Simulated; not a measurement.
## O started at a second open point in α-quartz SiO2, 73 atoms, charge 0

All numbers come from an electronic-structure code (PAW, plane waves, no spin–orbit coupling) at the single k point (¼, ¼, ¼) without its symmetry partners. The atoms were relaxed with PBEsol in a fixed cell; other functionals are single points on those atoms unless said otherwise. The valence top and gap of the host come from its small cell on a dense mesh, with the band extrema sought between the mesh points, lined up by the mean potential, PBEsol gap 5.72 eV, HSE06 gap 7.67 eV.

Cell: a = 9.902 Å, b = 9.902 Å, c = 10.886 Å, α = 90.00°, β = 90.00°, γ = 120.00°.

Nearest atoms after relaxation, from the placed atom (for vacancies from the middle of the vacant sites): O at 1.47 Å, Si at 1.66 Å, O at 2.45 Å, Si at 2.49 Å, O at 2.70 Å, O at 2.76 Å, O at 2.99 Å, O at 3.02 Å.

Chemical potentials μ are those of reference phases of the elements at zero temperature by the same functional (the usual solids, diamond for C, grey Sn, and the molecules H2, N2, O2, F2, Cl2, Br2 and S8).

```csv
functional,E(defect) − E(host) − Σ nμ + q·E_VBM (eV),monopole (eV),alignment (eV),formation energy at E_F = VBM (eV),moment (μB),"wall time, shared host"
PBEsol,1.96,0.00,0.00,1.96,0 (no spin),68 s on NVIDIA H100 (relaxation)
```

Q: Estimate the formation energy and moment that HSE06 gives on these atoms.

A: 2.32 eV at E_F = VBM, moment 0 (no spin).

HSE06 one-electron levels near the gap (the ten most localised at most), from the host's valence top:

| level (eV) | spin | filling | atoms sharing it | element of the atom with most weight |
| --- | --- | --- | --- | --- |
| -0.29 | both | 2.00 | 33.0 | spread |
| -0.22 | both | 2.00 | 29.8 | spread |
| -0.18 | both | 2.00 | 36.3 | spread |
| -0.10 | both | 2.00 | 37.7 | spread |
| -0.08 | both | 2.00 | 32.7 | spread |
| -0.05 | both | 2.00 | 36.7 | spread |
| 0.01 | both | 2.00 | 29.4 | spread |
| 0.04 | both | 2.00 | 34.1 | spread |
| 0.04 | both | 2.00 | 37.4 | spread |
| 0.75 | both | 2.00 | 2.9 | O |

All elements are taken at their own reference at once; growth conditions shift these energies, within the limits that competing phases set.

One k point and a cell of this size can leave errors of several tenths of an eV in such numbers.
